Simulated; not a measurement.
All numbers below come from an electronic-structure code, DFT PBE, scalar-relativistic, plane waves, PAW. All cells share a 420 eV cutoff and Γ-centred k meshes spaced at most about 0.3 Å⁻¹ (2π included). No spin polarisation in the final relaxations.

These are static total energies at zero pressure. All come from trial cells, and lower structures may exist.

**Question.** Order these relaxed structures of MgZn₂O₃ by energy, lowest first, with the energy over the lowest of them.
A.

Space group P3m1 (No. 156). a = 3.268 Å, b = 3.268 Å, c = 7.964 Å, α = 90.00°, β = 90.00°, γ = 120.00°
| atom | site | symmetry | x | y | z |
| --- | --- | --- | --- | --- | --- |
| Mg | 1b | 3m. | 0.3333 | 0.6667 | 0.3304 |
| Zn | 1a | 3m. | 0.0000 | 0.0000 | 0.0019 |
| Zn | 1c | 3m. | 0.6667 | 0.3333 | 0.6666 |
| O | 1a | 3m. | 0.0000 | 0.0000 | 0.2527 |
| O | 1c | 3m. | 0.6667 | 0.3333 | 0.9175 |
| O | 1b | 3m. | 0.3333 | 0.6667 | 0.5809 |

B.

Space group I4/mmm (No. 139). a = 3.048 Å, b = 3.048 Å, c = 12.900 Å, α = 90.00°, β = 90.00°, γ = 90.00°
| atom | site | symmetry | x | y | z |
| --- | --- | --- | --- | --- | --- |
| Mg | 2b | 4/mmm | 0.5000 | 0.5000 | 0.0000 |
| Zn | 4e | 4mm | 0.5000 | 0.5000 | 0.3326 |
| O | 2a | 4/mmm | 0.0000 | 0.0000 | 0.0000 |
| O | 4e | 4mm | 0.5000 | 0.5000 | 0.1654 |

**Answer.** A (0 meV/atom), B (67 meV/atom). Forms: A Mg and Zn ordered on zinc blende sites, P3m1; B Mg and Zn ordered on rock salt sites, I4/mmm. Counting O atoms around Mg and Zn (those within 1.25 times the shortest such distance or 1.15 times the sum of covalent radii): A has Mg 4, Zn 4; B has Mg 6, Zn 6.

With atoms moved at random, P3m1 came back. Other cells relaxed within their symmetry can be saddle points. Some candidate types were left out of the draw beforehand, so a known form may be missing.

Time and hardware: of two of the runs behind this (PBE cell relaxation; inputs of 6 atoms), the shorter took 88 s of wall time and the longer 2.3 min, on one thread of AMD EPYC (Zen 3). Launch command: `dft run input.yaml --threads 1 --pin off --max-ram 2560MiB --backend cpu --events-out ev --progress --plain --runs-dir out`. The hosts were shared, and the program was a development build.
